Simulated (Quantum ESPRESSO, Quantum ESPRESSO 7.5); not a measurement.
# 2H-MoTe2, 1 layer, stepped through biaxial strain

What law, if any, do the results for 2H-MoTe2, 1 layer follow against biaxial strain?

Method: plane-wave DFT, PBE, GBRV ultrasoft pseudopotentials, in Quantum ESPRESSO 7.5.

## (1) The structure

The cell holds 3 atoms: 2 Te and 1 Mo. Its edges and angles: a = 3.550 Å, b = 3.550 Å, c = 18.774 Å, α = 90.0°, β = 90.0°, γ = 120.0°. It derives from MoTe2. Vacuum lies along c.

As a file:

```cif
data_structure
_symmetry_space_group_name_H-M 'P 1'
_symmetry_Int_Tables_number 1
_cell_length_a 3.5500
_cell_length_b 3.5500
_cell_length_c 18.7741
_cell_angle_alpha 90.000
_cell_angle_beta 90.000
_cell_angle_gamma 120.000
_cell_volume 204.90
loop_
_atom_site_label
_atom_site_type_symbol
_atom_site_fract_x
_atom_site_fract_y
_atom_site_fract_z
_atom_site_occupancy
Te1 Te 0.33333 0.66667 0.39949 1
Mo2 Mo 0.00000 0.00000 0.50000 1
Te3 Te 0.33333 0.66667 0.60051 1
```

Set-up: Cell and atoms are first relaxed; each strained cell is then held and the atoms relax in it. A periodic run with 15 Å of vacuum in the starting cell gives the vacuum levels, and bands follow along a path.

Members -2, -1, 0, 1 and 2 took the same steps and show in the table alone.

## (2) Relaxing cell and ions of the reference

What the set-up leaves free in this member is relaxed.

The input, ref.relax.in:

```
&control
  prefix = 'ref.relax'
  outdir = './out'
  pseudo_dir = './pseudo'
  nstep = 80
  forc_conv_thr = 0.0004
  calculation = 'vc-relax'
  etot_conv_thr = 1e-06
/
&system
  ibrav = 0
  nat = 3
  ntyp = 2
  ecutwfc = 50
  ecutrho = 250
  occupations = 'smearing'
  smearing = 'fd'
  degauss = 0.004
/
&electrons
  conv_thr = 1e-09
  mixing_beta = 0.4
  electron_maxstep = 120
  mixing_mode = 'plain'
/
&ions
/
&cell
  cell_dofree = '2Dxy'
  press_conv_thr = 0.3
/
ATOMIC_SPECIES
  Te  127.6000  te_pbe_v1.uspp.F.UPF
  Mo  95.9500  mo_pbe_v1.uspp.F.UPF
CELL_PARAMETERS angstrom
  3.55000000000000 0.00000000000000 0.00000000000000
  -1.77500000000000 3.07439018343476 0.00000000000000
  0.00000000000000 0.00000000000000 18.77410263064833
ATOMIC_POSITIONS crystal
  Te  0.333333333300 0.666666666700 0.399486470675
  Mo  0.000000000000 0.000000000000 0.500000000000
  Te  0.333333333300 0.666666666700 0.600513529325
K_POINTS automatic
  12 12 1 0 0 0
```

Command:

```bash
$ OMP_NUM_THREADS=1 mpirun -n 4 pw.x -nk 4 -in ref.relax.in > ref.relax.out
```

Output:

```text
Program PWSCF v.7.5 starts
[citation notice left out]

     Parallel version (MPI & OpenMP), running on       4 processor cores
     Number of MPI processes:                 4
     Threads/MPI process:                     1

     MPI processes distributed on     1 nodes
[...]
Current dimensions of program PWSCF are:
     Max number of different atomic species (ntypx) = 10
     Max number of k-points (npk) =  40000
     Max angular momentum in pseudopotentials (lmaxx) =  4
     Message from routine setup:
     using ibrav=0 with symmetry is DISCOURAGED, use correct ibrav instead

     K-points division:     npool     =       4
     Subspace diagonalization in iterative solution of the eigenvalue problem:
     a serial algorithm will be used

     G-vector sticks info
     --------------------
     sticks:   dense  smooth     PW     G-vecs:    dense   smooth      PW
     Sum         769     613    187                92099    65823   10653

     Using Slab Decomposition

     bravais-lattice index     =            0
     lattice parameter (alat)  =       6.7085  a.u.
     unit-cell volume          =    1382.7483 (a.u.)^3
     number of atoms/cell      =            3
     number of atomic types    =            2
     number of electrons       =        26.00
     number of Kohn-Sham states=           17
     kinetic-energy cutoff     =      50.0000  Ry
     charge density cutoff     =     250.0000  Ry
     scf convergence threshold =      1.0E-09
     mixing beta               =       0.4000
     number of iterations used =            8  plain     mixing
     energy convergence thresh.=      1.0E-06
     force convergence thresh. =      4.0E-04
     press convergence thresh. =      3.0E-01
     Exchange-correlation= SLA  PW   PBE  PBE
                           (   1   4   3   4   0   0   0)
     nstep                     =           80

     celldm(1)=   6.708528  celldm(2)=   0.000000  celldm(3)=   0.000000
     celldm(4)=   0.000000  celldm(5)=   0.000000  celldm(6)=   0.000000

     crystal axes: (cart. coord. in units of alat)
               a(1) = (   1.000000   0.000000   0.000000 )
               a(2) = (  -0.500000   0.866025   0.000000 )
               a(3) = (   0.000000   0.000000   5.288480 )

     reciprocal axes: (cart. coord. in units 2 pi/alat)
               b(1) = (  1.000000  0.577350 -0.000000 )
               b(2) = (  0.000000  1.154701  0.000000 )
               b(3) = (  0.000000 -0.000000  0.189090 )

     PseudoPot. # 1 for Te read from file:
     ./pseudo/te_pbe_v1.uspp.F.UPF
     Pseudo is Ultrasoft + core correction, Zval =  6.0
     Generated by new atomic code, or converted to UPF format
     Using radial grid of  891 points,  5 beta functions with:
                l(1) =   0
                l(2) =   0
                l(3) =   1
                l(4) =   1
                l(5) =   2
     Q(r) pseudized with  6 coefficients,  rinner =    1.800   1.800   1.800
                                                       1.800   1.800

     PseudoPot. # 2 for Mo read from file:
     ./pseudo/mo_pbe_v1.uspp.F.UPF
     Pseudo is Ultrasoft + core correction, Zval = 14.0
     Generated by new atomic code, or converted to UPF format
     Using radial grid of  889 points,  6 beta functions with:
                l(1) =   0
                l(2) =   0
                l(3) =   1
                l(4) =   1
                l(5) =   2
                l(6) =   2
     Q(r) pseudized with  6 coefficients,  rinner =    1.000   1.000   1.000
                                                       1.000   1.000

     atomic species   valence    mass     pseudopotential
     Te                6.00   127.60000     Te( 1.00)
     Mo               14.00    95.95000     Mo( 1.00)

     12 Sym. Ops. (no inversion) found

   Cartesian axes

     site n.     atom                  positions (alat units)
         1        Te     tau(   1) = (  -0.0000000   0.5773503   2.1126761  )
         2        Mo     tau(   2) = (   0.0000000   0.0000000   2.6442398  )
         3        Te     tau(   3) = (  -0.0000000   0.5773503   3.1758036  )

     number of k points=    19  Fermi-Dirac smearing, width (Ry)=  0.0040
                       cart. coord. in units 2pi/alat
        k(    1) = (   0.0000000   0.0000000   0.0000000), wk =   0.0138889
        k(    2) = (   0.0000000   0.0962250   0.0000000), wk =   0.0833333
        k(    3) = (   0.0000000   0.1924501   0.0000000), wk =   0.0833333
        k(    4) = (   0.0000000   0.2886751   0.0000000), wk =   0.0833333
        k(    5) = (   0.0000000   0.3849002   0.0000000), wk =   0.0833333
        k(    6) = (   0.0000000   0.4811252   0.0000000), wk =   0.0833333
        k(    7) = (   0.0000000  -0.5773503   0.0000000), wk =   0.0416667
        k(    8) = (   0.0833333   0.1443376   0.0000000), wk =   0.0833333
        k(    9) = (   0.0833333   0.2405626   0.0000000), wk =   0.1666667
        k(   10) = (   0.0833333   0.3367877   0.0000000), wk =   0.1666667
[...]
k(   19) = (   0.3333333   0.5773503   0.0000000), wk =   0.0277778

     Dense  grid:    92099 G-vectors     FFT dimensions: (  36,  36, 180)

     Smooth grid:    65823 G-vectors     FFT dimensions: (  32,  32, 160)

     Estimated max dynamical RAM per process >     151.54 MB

     Estimated total dynamical RAM >     538.69 MB

     Initial potential from superposition of free atoms

     starting charge      25.9985, renormalised to      26.0000

     negative rho (up, down):  2.143E-03 0.000E+00
     Starting wfcs are   21 randomized atomic wfcs

     total cpu time spent up to now is        1.4 secs

     per-process dynamical memory:    73.0 Mb

     Self-consistent Calculation

     iteration #  1     ecut=    50.00 Ry     beta= 0.40
     Davidson diagonalization with overlap
     ethr =  1.00E-02,  avg # of iterations =  2.0

     negative rho (up, down):  2.218E-03 0.000E+00

     total cpu time spent up to now is        2.7 secs

     total energy              =    -192.09718620 Ry
     estimated scf accuracy    <       0.60157265 Ry

     iteration #  2     ecut=    50.00 Ry     beta= 0.40
[...]
negative rho (up, down):  1.949E-03 0.000E+00

[...]
total energy              =    -192.10815186 Ry
     estimated scf accuracy    <       3.07784042 Ry

     iteration #  3     ecut=    50.00 Ry     beta= 0.40
[...]
negative rho (up, down):  1.968E-03 0.000E+00

[...]
total energy              =    -192.38459206 Ry
[...]
Total force =     0.000449     Total SCF correction =     0.000006
[...]
number of bfgs steps    =   5
[...]
new trust radius        =       0.0076285047 bohr
[...]
!    total energy              =    -192.38920853 Ry
[...]
Total force =     0.000368     Total SCF correction =     0.000006
[...]
number of bfgs steps    =   6
[...]
new trust radius        =       0.0114427570 bohr
[...]
!    total energy              =    -192.38927444 Ry
[...]
Total force =     0.000244     Total SCF correction =     0.000007
[...]
number of bfgs steps    =   7
[...]
new trust radius        =       0.0171641355 bohr
[...]
!    total energy              =    -192.38932712 Ry
[...]
Total force =     0.000060     Total SCF correction =     0.000002
[...]
number of bfgs steps    =   8
[...]
new trust radius        =       0.0078536867 bohr
[...]
!    total energy              =    -192.38933292 Ry
[...]
Total force =     0.000005     Total SCF correction =     0.000004
[...]
number of bfgs steps    =   9
[...]
new trust radius        =       0.0000058301 bohr
[...]
Self-consistent Calculation

     iteration #  1     ecut=    50.00 Ry     beta= 0.40
     Davidson diagonalization with overlap
     ethr =  1.00E-06,  avg # of iterations =  2.0

     Threshold (ethr) on eigenvalues was too large:
     Diagonalizing with lowered threshold

     Davidson diagonalization with overlap
     ethr =  5.04E-13,  avg # of iterations =  1.9

     negative rho (up, down):  2.274E-03 0.000E+00

     total cpu time spent up to now is      139.9 secs

     total energy              =    -192.38933292 Ry
     estimated scf accuracy    <          1.3E-10 Ry

     iteration #  2     ecut=    50.00 Ry     beta= 0.40
[...]
negative rho (up, down):  2.274E-03 0.000E+00

[...]
total energy              =    -192.38933292 Ry
     estimated scf accuracy    <          7.5E-10 Ry

     iteration #  3     ecut=    50.00 Ry     beta= 0.40
[...]
negative rho (up, down):  2.274E-03 0.000E+00

[...]
End of self-consistent calculation

          k = 0.0000 0.0000 0.0000 (  8221 PWs)   bands (ev):

   -60.2525 -34.3881 -34.2862 -34.2862 -12.0210 -11.1046  -4.4119  -1.2111
    -1.1378  -1.1378  -0.3773  -0.3773   0.0736   3.4827   3.4827   3.7351
     3.7351

          k = 0.0000 0.0958 0.0000 (  8287 PWs)   bands (ev):

   -60.2520 -34.3866 -34.2937 -34.2880 -11.9290 -11.0400  -4.3097  -1.3920
    -1.3537  -1.0623  -0.5042  -0.3016   0.0638   3.1018   3.2011   3.5369
     3.5682

          k = 0.0000 0.1916 0.0000 (  8305 PWs)   bands (ev):

   -60.2506 -34.3823 -34.3140 -34.2928 -11.6620 -10.8534  -4.0271  -1.9296
    -1.8002  -0.8484  -0.8135  -0.3524  -0.0205   2.4014   2.6174   3.0824
     3.7522

          k = 0.0000 0.2873 0.0000 (  8269 PWs)   bands (ev):

   -60.2486 -34.3766 -34.3416 -34.2993 -11.2510 -10.5686  -3.6781  -2.6855
    -2.3935  -1.1733  -0.6668  -0.5369  -0.2480   1.9700   2.5923   2.6602
     3.9179

          k = 0.0000 0.3831 0.0000 (  8251 PWs)   bands (ev):

   -60.2466 -34.3708 -34.3690 -34.3059 -10.7618 -10.2368  -3.8741  -3.1191
    -2.9872  -1.4843  -0.9465  -0.4246  -0.2011   1.9410   2.2010   3.0651
     4.0159

          k = 0.0000 0.4789 0.0000 (  8237 PWs)   bands (ev):

   -60.2452 -34.3890 -34.3666 -34.3106 -10.3232  -9.9505  -4.5322  -3.7284
    -2.8427  -1.6894  -1.0845  -0.3381   0.0591   1.9663   2.0864   3.4987
     4.0572

[...]
the Fermi energy is     1.0476 ev

!    total energy              =    -192.38933292 Ry
     estimated scf accuracy    <          9.0E-13 Ry
     smearing contrib. (-TS)   =      -0.00000028 Ry
     internal energy E=F+TS    =    -192.38933264 Ry

     The total energy is F=E-TS. E is the sum of the following terms:
     one-electron contribution =    -767.06465623 Ry
     hartree contribution      =     385.05534904 Ry
     xc contribution           =     -48.27016441 Ry
     ewald contribution        =     237.89013896 Ry

     convergence has been achieved in   3 iterations

     negative rho (up, down):  2.274E-03 0.000E+00

     Forces acting on atoms (cartesian axes, Ry/au):

     atom    1 type  1   force =     0.00000000    0.00000000   -0.00000225
     atom    2 type  2   force =    -0.00000000   -0.00000000    0.00000000
     atom    3 type  1   force =     0.00000000    0.00000000    0.00000225

     Total force =     0.000003     Total SCF correction =     0.000002
     SCF correction compared to forces is large: reduce conv_thr to get better values

     Computing stress (Cartesian axis) and pressure

     negative rho (up, down):  2.274E-03 0.000E+00
          total   stress  (Ry/bohr**3)                   (kbar)     P=       -0.01
   0.00000003  -0.00000000   0.00000000            0.00       -0.00        0.00
  -0.00000000   0.00000003   0.00000000           -0.00        0.00        0.00
   0.00000000  -0.00000000  -0.00000021            0.00       -0.00       -0.03

     Energy error            =      1.3E-10 Ry
     Gradient error          =      2.3E-06 Ry/Bohr
     Cell gradient error     =      4.9E-03 kbar

     bfgs converged in  11 scf cycles and  10 bfgs steps
     (criteria: energy <  1.0E-06 Ry, force <  4.0E-04 Ry/Bohr, cell <  3.0E-01 kbar)

     End of BFGS Geometry Optimization

     Final enthalpy           =    -192.3893329234 Ry

     File ./out/ref.relax.bfgs deleted, as requested
Begin final coordinates
     new unit-cell volume =   1395.56417 a.u.^3 (   206.80127 Ang^3 )
     density =      2.81961 g/cm^3

CELL_PARAMETERS (angstrom)
   3.566413503  -0.000000000   0.000000000
  -1.783206751   3.088604694   0.000000000
   0.000000000   0.000000000  18.774102631

ATOMIC_POSITIONS (crystal)
Te               0.3333333333        0.6666666667        0.4034997501
Mo              -0.0000000000       -0.0000000000        0.5000000000
Te               0.3333333333        0.6666666667        0.5965002499
End final coordinates

[...]
Final scf calculation at the relaxed structure.
     The G-vectors are recalculated for the final unit cell
     Results may differ from those at the preceding step.

     G-vector sticks info
     --------------------
     sticks:   dense  smooth     PW     G-vecs:    dense   smooth      PW
     Sum         769     637    187                92891    66663   10761

     Using Slab Decomposition

     bravais-lattice index     =            0
     lattice parameter (alat)  =       6.7085  a.u.
     unit-cell volume          =    1395.5642 (a.u.)^3
     number of atoms/cell      =            3
     number of atomic types    =            2
     number of electrons       =        26.00
     number of Kohn-Sham states=           17
     kinetic-energy cutoff     =      50.0000  Ry
     charge density cutoff     =     250.0000  Ry
     scf convergence threshold =      1.0E-11
     mixing beta               =       0.4000
     number of iterations used =            8  plain     mixing
     press convergence thresh. =      3.0E-01
     Exchange-correlation= SLA  PW   PBE  PBE
                           (   1   4   3   4   0   0   0)

     celldm(1)=   6.708528  celldm(2)=   0.000000  celldm(3)=   0.000000
     celldm(4)=   0.000000  celldm(5)=   0.000000  celldm(6)=   0.000000

     crystal axes: (cart. coord. in units of alat)
               a(1) = (   1.004624  -0.000000   0.000000 )
               a(2) = (  -0.502312   0.870029   0.000000 )
               a(3) = (   0.00000
```

Wall time 2.9 min (4 MPI ranks of Arm Neoverse V1, shared host); peak memory 0.8 GiB; 12 min of CPU time.

Step by step:

| step | energy less that of the first step (eV) | largest force (eV/Å) | volume (Å³) |
| --- | --- | --- | --- |
| 1 | 0.0000 | 0.8331 | 204.90 |
| 2 | -0.0264 | 0.6249 | 204.46 |
| 3 | -0.0460 | 0.3871 | 204.10 |
| 4 | -0.0573 | 0.0158 | 203.83 |
| 5 | -0.0579 | 0.0103 | 204.09 |
| 6 | -0.0585 | 0.0082 | 204.37 |
| 7 | -0.0593 | 0.0067 | 204.79 |
| 8 | -0.0602 | 0.0044 | 205.42 |
| 9 | -0.0609 | 0.0011 | 206.37 |
| 10 | -0.0610 | 0.0001 | 206.80 |
| 11 | -0.0610 | 0.0001 | 206.80 |
| 12 | -0.0610 | 0.0002 | 206.80 |

| cell as run | before | after | change |
| --- | --- | --- | --- |
| a (Å) | 3.550 | 3.566 | +0.5 % |
| b (Å) | 3.550 | 3.566 | +0.5 % |

The atoms that moved most (Å, along periodic axes as changes of fractional coordinates times the final cell, across vacuum about the mean position):

| atom | dx | dy | dz | length |
| --- | --- | --- | --- | --- |
| Te1 | 0.000 | 0.000 | 0.075 | 0.075 |
| Te3 | 0.000 | 0.000 | -0.075 | 0.075 |

The relaxed structure:

```xyz
3
Lattice="3.5664 0.0000 0.0000 -1.7832 3.0886 0.0000 0.0000 0.0000 18.7741" Properties=species:S:1:pos:R:3
Te    0.0000    2.0591    7.5753
Mo    0.0000    0.0000    9.3871
Te    0.0000    2.0591   11.1988
```

 The last row is no step: it is a fresh SCF in the final cell with a new plane-wave basis, -0 meV from the row before.

Read from the output:

| Item | Value |
| --- | --- |
| free energy | -2617.5903 eV |
| Fermi energy | 1.048 eV |

[end of part 1 of 6]

[Logs are printed without paths, hosts, clocks, repeated set-up lines and the standing remarks that a program may print on its own settings, such as how far it seeks lower states.]

[Hosts, paths, dates, database ids (printed as entryN), source tags and the programs' standing remarks are cut or masked in the printed files.]

[Maps of the electrostatic potential energy from the unnamed code leave out the sawtooth potential of an applied field or a dipole correction, so their vacuum need not be flat; planar profiles and work functions include it.]
